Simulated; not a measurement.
**TaP under changes of volume**

One of the cells (21.641 Å³/atom); the others are scaled copies at fixed shape and fractional positions:

```
Ta P
1.0
     0.00000    2.78673    2.78673
     2.78673    0.00000    2.78673
     2.78673    2.78673    0.00000
Ta P
1 1
Cartesian
  0.0000 0.0000 0.0000
  4.1801 4.1801 4.1801
```

The cell was built by a generator and needn't be a form met in nature.

- Program: an electronic-structure code
- Functional: PBE
- Potentials or basis: all-electron LAPW, scalar-relativistic
- Cutoff: 319 eV (chosen from the basis error)
- Basis error allowed: 0.0005 eV/atom
- k mesh: 8 × 8 × 8
- Occupations: fermi-dirac, width 0.05 eV
- Spin: no spin polarisation

```tsv
volume (Å³/atom)	energy over the lowest point (meV/atom)	pressure (GPa)
20.343	31.95	8.4
20.776	13.63	5.3
21.209	3.23	2.5
21.641	0.00	0.0
22.074	3.25	-2.3
22.507	12.36	-4.3
22.940	?	?
```

Question: What does the run at 22.940 Å³/atom give?

Answer: Energy over the lowest point 26.77 meV/atom; pressure -6.2 GPa.

Worked out: A Birch-Murnaghan fit of order 3 (a polynomial in V^(-2/3)) to the other rows has its minimum at 21.63 Å³/atom with B0 = V·E''(V) = 120 GPa and B' = 4.0. It gives 26.79 meV/atom at 22.940 Å³/atom, against the run's 26.77, and -dE/dV = -6.3 GPa, against -6.2.

Energies are extrapolated to zero smearing.

Time and hardware: 7 timed runs behind this (PBE single point; inputs of 2 atoms) took 17 to 18 s of wall time each (median 17 s), on one thread of Arm Neoverse V2. Launch command: `dft run input.yaml --threads 1 --pin off --max-ram 3072MiB --backend cpu --events-out ev --progress --plain --runs-dir out`. The hosts were shared with other jobs. The program was a development build.
